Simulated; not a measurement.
input.yaml

```yaml
crystal:
  lattice:
    - [-2.9565192502, 2.9556815874, 1.265526959]
    - [2.9556815874, -2.9565192502, 1.265526959]
    - [1.6998347354, 1.6998347354, -1.2670611399]
  atoms:
    - { symbol: Mn, position: [0.9999986299, 1.3701e-06, 0.0], spin: 0.63 }
    - { symbol: Mn, position: [0.7500013701, 0.2499986299, 0.5], spin: 0.63 }
hamiltonian:
  xc: blyp
  pseudopotentials:
    kind: paw
    paw:
      Mn: "pseudopotentials/Mn.paw"
basis:
  ecutwfc: 420
  fft_grid_basis: typed
kpoints:
  mp_grid: { grid: [17, 17, 15], shift: [0, 0, 0] }
magnetization:
  spin_polarized: true
scf:
  occupations: { method: fermi_dirac, width: 0.05 }
  lower_state_search: "off"
output:
  stress: true
  write_density: true
  write_potential: true
  elf: true
  volumetric_format: npy
```

Output

```
Engine: dft, aarch64-unknown-linux-gnu
Pseudopotentials: kind: paw
Pseudopotential: Mn, paw, valence charge 15, recommended cutoff 420 eV (normal) 
Functional definition: BLYP
  parameter beta = 0.0042
  parameter a = 0.04918
  parameter b = 0.132
  parameter c = 0.2533
  parameter d = 0.349
  exchange = b88_x(beta = beta)
  correlation = lyp_c(a = a, b = b, c = c, d = d)
Crystal: 2 atoms, lattice volume = 25.430 Å³
Basis set: ecut = 420 eV, 505 PW (Γ), exchange–correlation on 60×60×40 points (8 copies of the dense FFT grid, shifted against one another)
Bands: 20, of which v1, the nominal top of the filled ones, is band 15 counted from 1 (14 counted from 0)
Symmetry: 4 space group operations
Space group: C2/c (ITA 15), of the structure as read, at distance tolerance 2.9e-5 Å
Magnetic group: BNS 15.85 (UNI 92), of the structure as read, at distance tolerance 2.9e-5 Å
k-points: 1152 of 4335
Non-local potential: Mn, projectors of the file, l = 0: 3, l = 1: 2, l = 2: 3, l = 3: 1
PAW form: soft (Blöchl's): semilocal exchange-correlation on the pseudo side does not see the compensation charge
PAW frozen core: Mn, regenerated for the run's functional, and the local potential with it (the file was generated under x = pbe(κ = 0.804, μ = 0.2195149727645171), c = pbe(β = 0.06672455060314922))
PAW one-centre angular grid: Mn, 590 points (default); XC on 64 Gauss nodes
Initial density: superposition of atomic densities (chi_scale 0.1, normalization cell)
Starting moments: Σ|m| = 1.26 μB on 2 of 2 sites
Initial wavefunctions: pseudopotential atomic-orbital guess
Functional: x = b88, c = lyp
SCF iter   1: F=—  HF=-7811.882501 eV  |F-HF|=—  |Δ(HF+E_count)|=         —  Δρ=3.98e-2 (↑3.88e-2 ↓3.98e-2)  dr2=1.01e0  dr2_m=8.25e-3  M=1.154 μB ∫|m|=1.158 μB  β_m=0.30  ethr=3.10e-3  ⟨swp⟩=3.3  Hψ=163971  notcnv=0
SCF iter   2: F=—  HF=-7811.665392 eV  |F-HF|=—  |Δ(HF+E_count)|=   2.17e-1  Δρ=2.01e-2 (↑1.07e-2 ↓2.01e-2)  dr2=1.38e-1  dr2_m=8.39e-3  M=1.217 μB ∫|m|=1.225 μB  β_m=1.00  ethr=3.10e-3  ⟨swp⟩=2.1  Hψ=75417  notcnv=0
SCF iter   3: F=—  HF=-7811.639426 eV  |F-HF|=—  |Δ(HF+E_count)|=   2.60e-2  Δρ=9.05e-3 (↑8.12e-3 ↓9.05e-3)  dr2=1.34e-2  dr2_m=8.20e-3  M=1.297 μB ∫|m|=1.320 μB  β_m=1.00  ethr=4.61e-4  ⟨swp⟩=2.0  Hψ=71537  notcnv=0
SCF iter   4: F=—  HF=-7811.643728 eV  |F-HF|=—  |Δ(HF+E_count)|=   4.30e-3  Δρ=4.72e-3 (↑4.72e-3 ↓3.56e-3)  dr2=5.68e-4  dr2_m=3.74e-3  M=1.364 μB ∫|m|=1.391 μB  β_m=1.00  ethr=4.46e-5  ⟨swp⟩=2.8  Hψ=97610  notcnv=0
SCF iter   5: F=—  HF=-7811.649757 eV  |F-HF|=—  |Δ(HF+E_count)|=   6.03e-3  Δρ=4.33e-3 (↑4.33e-3 ↓2.72e-3)  dr2=5.51e-4  dr2_m=2.82e-3  M=1.422 μB ∫|m|=1.452 μB  β_m=1.00  ethr=1.89e-6  ⟨swp⟩=2.1  Hψ=79658  notcnv=0
SCF iter   6: F=—  HF=-7811.654898 eV  |F-HF|=—  |Δ(HF+E_count)|=   5.14e-3  Δρ=3.56e-3 (↑3.56e-3 ↓2.63e-3)  dr2=1.91e-4  dr2_m=2.18e-3  M=1.473 μB ∫|m|=1.505 μB  β_m=1.00  ethr=1.84e-6  ⟨swp⟩=2.2  Hψ=64970  notcnv=0
SCF iter   7: F=—  HF=-7811.659378 eV  |F-HF|=—  |Δ(HF+E_count)|=   4.48e-3  Δρ=2.82e-3 (↑2.54e-3 ↓2.82e-3)  dr2=2.60e-5  dr2_m=1.67e-3  M=1.518 μB ∫|m|=1.552 μB  β_m=1.00  ethr=6.38e-7  ⟨swp⟩=2.5  Hψ=81866  notcnv=0
SCF iter   8: F=—  HF=-7811.663357 eV  |F-HF|=—  |Δ(HF+E_count)|=   3.98e-3  Δρ=2.86e-3 (↑2.86e-3 ↓2.43e-3)  dr2=4.99e-5  dr2_m=1.60e-3  M=1.561 μB ∫|m|=1.597 μB  β_m=0.30  ethr=8.66e-8  ⟨swp⟩=2.3  Hψ=84050  notcnv=0
Mixer restart at iter 8: flushing history
spin-set hold released at iteration 8 (site moments contracting): the magnetisation degrees of freedom join the quasi-Newton model from the next iteration; the mixer history was flushed
SCF iter   9: F=—  HF=-7811.668247 eV  |F-HF|=—  |Δ(HF+E_count)|=   4.89e-3  Δρ=3.92e-3 (↑3.92e-3 ↓3.61e-3)  dr2=4.48e-5  dr2_m=3.26e-3  M=1.592 μB ∫|m|=1.630 μB  β_m=0.64  ethr=8.66e-8  ⟨swp⟩=2.2  Hψ=83675  notcnv=0
SCF iter  10: F=—  HF=-7811.676250 eV  |F-HF|=—  |Δ(HF+E_count)|=   8.00e-3  Δρ=5.57e-3 (↑5.57e-3 ↓4.99e-3)  dr2=7.37e-5  dr2_m=6.45e-3  M=1.689 μB ∫|m|=1.732 μB  β_m=0.26  ethr=8.66e-8  ⟨swp⟩=3.0  Hψ=103165  notcnv=0
SCF iter  11: F=—  HF=-7811.678173 eV  |F-HF|=—  |Δ(HF+E_count)|=   1.92e-3  Δρ=4.01e-3 (↑1.46e-3 ↓4.01e-3)  dr2=1.60e-3  dr2_m=1.57e-3  M=1.740 μB ∫|m|=1.787 μB  β_m=0.40  ethr=8.66e-8  ⟨swp⟩=3.0  Hψ=106551  notcnv=0
SCF iter  12: F=—  HF=-7811.682372 eV  |F-HF|=—  |Δ(HF+E_count)|=   4.20e-3  Δρ=5.53e-4 (↑3.96e-4 ↓5.53e-4)  dr2=7.35e-6  dr2_m=5.03e-5  M=1.901 μB ∫|m|=1.957 μB  β_m=0.58  ethr=8.66e-8  ⟨swp⟩=3.0  Hψ=109391  notcnv=0
SCF iter  13: F=—  HF=-7811.682678 eV  |F-HF|=—  |Δ(HF+E_count)|=   3.07e-4  Δρ=2.42e-4 (↑1.66e-4 ↓2.42e-4)  dr2=1.89e-6  dr2_m=8.59e-6  M=1.948 μB ∫|m|=2.007 μB  β_m=0.79  ethr=2.45e-8  ⟨swp⟩=2.9  Hψ=94964  notcnv=0
SCF iter  14: F=—  HF=-7811.682690 eV  |F-HF|=—  |Δ(HF+E_count)|=   1.14e-5  Δρ=1.94e-4 (↑1.52e-4 ↓1.94e-4)  dr2=9.74e-7  dr2_m=6.54e-6  M=1.940 μB ∫|m|=1.999 μB  β_m=0.90  ethr=6.31e-9  ⟨swp⟩=2.2  Hψ=83368  notcnv=0
SCF iter  15: F=—  HF=-7811.682695 eV  |F-HF|=—  |Δ(HF+E_count)|=   5.68e-6  Δρ=5.84e-5 (↑5.31e-5 ↓5.84e-5)  dr2=5.17e-7  dr2_m=3.65e-7  M=1.946 μB ∫|m|=2.005 μB  β_m=0.79  ethr=3.25e-9  ⟨swp⟩=2.1  Hψ=81065  notcnv=0
iter 16 did not close the SCF: its close was put off for a magnetic moment that had not settled (scf_convergence_deferred on its scf_iter line)
SCF iter  16: F=-7811.682696 eV  HF=-7811.682696 eV  |F-HF|=1.46e-8  |Δ(HF+E_count)|=   2.33e-7  Δρ=2.09e-5 (↑1.44e-5 ↓2.09e-5)  dr2=1.64e-8  dr2_m=6.97e-8  M=1.947 μB ∫|m|=2.006 μB  β_m=0.85  ethr=3.33e-10  ⟨swp⟩=6.0  Hψ=288676  notcnv=0
SCF iter  17: F=-7811.682696 eV  HF=-7811.682696 eV  |F-HF|=1.25e-8  |Δ(HF+E_count)|=   7.91e-8  Δρ=2.87e-6 (↑2.74e-6 ↓2.87e-6)  dr2=1.52e-8  dr2_m=7.12e-10  M=1.947 μB ∫|m|=2.007 μB  ethr=5.47e-11  ⟨swp⟩=5.1  Hψ=271793  notcnv=0
the search or the solves at the SCF's close seem to have found levels that the self-consistency loop had missed (the run counts 2). By its estimate they hold under 1e-12 electrons; where the run keeps them, the occupations were computed again with them
SCF 1 converged in 17 iterations: F = -7811.682696 eV  dr2 = 1.52e-8
SCF converged after 17 iterations
Magnetization: 1.9474 μB (15.9737 up, 14.0263 down)
Absolute magnetization: 2.0067 μB (∫|ρ↑−ρ↓|, with the PAW one-centre terms)
Spin contamination: 0.0272 ħ² per cell (⟨S²⟩ above its minimum at these occupations)
Per-site moments (μB) at R_I (Å): [(0.9685225218677783, 1.0281164752061045), (0.9685225218677781, 1.0281164752061045)]
Free energy (F): -7811.682696 eV
Harris-Foulkes:  -7811.682696 eV  (|F-HF|=1.25e-8)
Internal energy: -7811.652228 eV  (E = F + TS)
E sigma→0 (E₀):  -7811.667462 eV
Entropy (-TS):   -0.030468 eV (-15.234 meV/atom)
Fermi energy:    17.130251 eV
--- Per-component energies (eV) ---
  E_band       = -402.381709
  E_kinetic    = 610.141092
  E_local      = -3497.571436  (includes V_loc(G=0)·N_el)
  E_nonlocal   = 475.834723
  E_hartree    = 1442.537491
  E_xc         = -224.401318
  E_vxc        = -286.623041  (∫ρ·V_xc dr)
  E_paw        = -2614.689585  (= ΣΔE_a)
  E_vpaw       = -589.238150  (= ΣTr[D̂ρ^β])
  E_aug_tail   = -0.000019  (compensation charges beyond the density's cutoff)
  E_ewald      = -4003.527941
  E_core_change = 0.024765  (= ΣΔE_core)
  E_smearing   = -0.030468  (= −TS)
  E_closure    = 0.000000  (closes the sum)
  Σ components = -7811.682696   (vs F -7811.682696, Δ=0.00e0)
--- Stress (GPa, compression-positive) ---
      -19.187616      -0.035982       0.029794
       -0.035982     -19.187616       0.029794
        0.029786       0.029786     -17.210136
  P = ⅓ Tr σ = -18.5285 GPa (-185.285 kbar)
--- Band table (eV; the first three rows and the last of 2304) ---
  k-point 0 ↑: bands = ["-62.4090", "-62.3088", "-31.4158", "-31.0911", "-31.0151", "-31.0112", "-30.9732", "-30.8877", "9.6004", "13.1661", "15.3475", "15.4269", "16.0429", "16.3759", "16.3871", "16.4001", "17.0666", "17.1113", "17.9878", "18.2359"]
  k-point 1 ↑: bands = ["-62.4065", "-62.3085", "-31.4094", "-31.1003", "-31.0185", "-31.0126", "-30.9851", "-30.8906", "9.7304", "13.2595", "15.2830", "15.3840", "15.9926", "16.4045", "16.4354", "16.4574", "17.0732", "17.1265", "17.2321", "19.1239"]
  k-point 2 ↑: bands = ["-62.3993", "-62.3078", "-31.3904", "-31.1260", "-31.0285", "-31.0189", "-31.0166", "-30.8995", "10.1119", "13.5241", "15.1087", "15.2590", "15.8526", "16.4044", "16.5066", "16.6193", "16.6793", "17.0873", "17.1635", "20.2423"]
  k-point 1151 ↓: bands = ["-61.2144", "-61.2134", "-30.3479", "-30.3456", "-29.9626", "-29.9576", "-29.9082", "-29.9073", "13.5643", "13.5954", "15.0967", "15.1017", "17.8702", "17.9102", "18.1865", "18.1926", "18.9279", "18.9406", "19.1740", "19.3444"]
```

Time and hardware: the BLYP equation of state behind this (2 atoms in its input) took 95 s of wall time on 2 threads of Arm Neoverse V1. The host was shared with other jobs. The program was a development build.
